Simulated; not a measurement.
AlH5: competing structures

All numbers below come from an electronic-structure code, DFT PBE, scalar-relativistic, plane waves, PAW. Settings: cutoff 420 eV, Γ-centred meshes spaced at most about 0.3 Å⁻¹, and about 0.25 Å⁻¹ or finer for metals (2π included), Gaussian smearing. No spin polarisation.

The zero of energy is the elements' standard structures at the same level (H₂ as a molecule); no fitted shifts are applied.

These are static total energies at zero pressure. Only the structures computed here compete, so a lower one can exist. Weakly bound directions are ill-defined at this level, which has no dispersion term (P1, Cmmm, Immm, P6/mmm at 5.5 Å³/atom, P-6m2), and this can change margins and order among such cells. Kohn–Sham gaps at this level usually fall short of measured ones. With hydrogen, zero-point motion can shift formation energies by some tens of meV/atom.

Invented guesses were relaxed alike, and ends that match in structure were merged. ΔE counts from the first row. Coordination counts H atoms around Al (those within 1.25 times the shortest such distance or 1.15 times the sum of covalent radii; a plus sign parts nearer from farther groups; the shortest distance is added where it is long for a bond; a slash parts the counts of unlike sites). The ends were matched against large subsets of the Crystallography Open Database and the Materials Project, so a missing match doesn't prove that a structure is unreported.

```tsv
#	reached from	type and space group	atoms	Å³/atom	coordination	ΔE (meV/atom)	gap on mesh (eV)	in databases	checks
1	a relaxed cell, shaken at random and relaxed again	P-1 (No. 2)	12	7.2	Al 6	0	0.25	no match	imaginary modes on a 2×2×1 q mesh (to 81i cm⁻¹)
2	a relaxed cell, shaken at random and relaxed again	P1 (No. 1)	12	18.6	Al 3/4	62	2.55	no match	-
3	random cell	Cmmm (No. 65)	6	8.8	Al 2+4	282	0.00	no match	-
4	random cell	P-43m (No. 215)	6	6.8	Al 4	360	0.00	no match	-
5	CeGe5 type (Immm)	Immm (No. 71)	6	9.9	Al 2	377	0.00	no match	-
6	Eu5Mg type (P-62m)	P-62m (No. 189)	6	5.3	Al 6+6	640	0.00	no match	-
7	YFe5 type (P6/mmm)	P6/mmm (No. 191)	6	5.5	Al 6	724	0.00	no match	-
8	ErCu5 type (F-43m)	F-43m (No. 216)	6	5.0	Al 16	782	0.00	no match	-
9	PrPt5 type (P6/mmm)	CaCu5, P6/mmm (No. 191)	6	4.9	Al 6+12	815	0.00	no match	-
10	random cell	P-6m2 (No. 187)	6	7.0	Al 6+12 from 2.6 Å	823	0.00	no match	-
```

The lowest: Space group P-1 (No. 2), triclinic, a = 3.513 Å, b = 3.524 Å, c = 7.017 Å, α = 90.0°, β = 90.0°, γ = 90.2°. Around Al lie 6 H at 1.74–1.77 Å; H on a site of symmetry 1 has 2 Al at 1.74–1.77 Å; H on a second site of symmetry 1 has 2 Al at 1.75–1.77 Å; H on a third site of symmetry 1 has 1 H at 0.75 Å; H on a fourth site of symmetry 1 is surrounded by 1 H at 0.75 Å; 2 more sites not described. Its energy over the elements is +0.078 eV/atom. The separate elements lie lower, so it is unstable against them. An observed structure of this formula, if there is one, may be missing.

```
CELL_PARAMETERS angstrom
3.51270 0.00000 0.00000
-0.01279 3.52382 0.00000
-0.00048 -0.00506 7.01661
ATOMIC_POSITIONS crystal
Al 0.49087 0.50550 0.25000
Al 0.50913 0.49450 0.75000
H 0.99463 0.49916 0.25014
H 0.00537 0.50084 0.74986
H 0.50259 0.00335 0.24983
H 0.49741 0.99665 0.75017
H 0.92856 0.03157 0.03621
H 0.93631 0.04400 0.46346
H 0.50000 0.50000 0.00000
H 0.50000 0.50000 0.50000
H 0.07144 0.96843 0.96379
H 0.06369 0.95600 0.53655
```

The second: Space group P1 (No. 1), triclinic, a = 4.004 Å, b = 7.122 Å, c = 7.856 Å, α = 88.6°, β = 87.7°, γ = 87.8°. Al on its first site is surrounded by 3 H at 1.88–1.91 Å; Al on its second site has 4 H at 1.59–1.69 Å; H on its first site has 1 H at 0.75 Å; H on its second site has 1 H at 0.75 Å; 8 more sites not described. Counting H atoms around Al, the first has Al 6 and the second has Al 3/4. The first and the second both hold H–H pairs as short as in free H₂ molecules. Shaken at random and relaxed again, row 3 falls into row 2, 220 meV/atom lower, so it is a saddle point or a shallow minimum. Shaken at random and relaxed again, row 4 falls into row 1, 0.36 eV/atom lower, so it is a saddle point or a shallow minimum. Cells without such a test can be saddle points. Some candidate types were left out of the draw beforehand, so a known form may be missing.
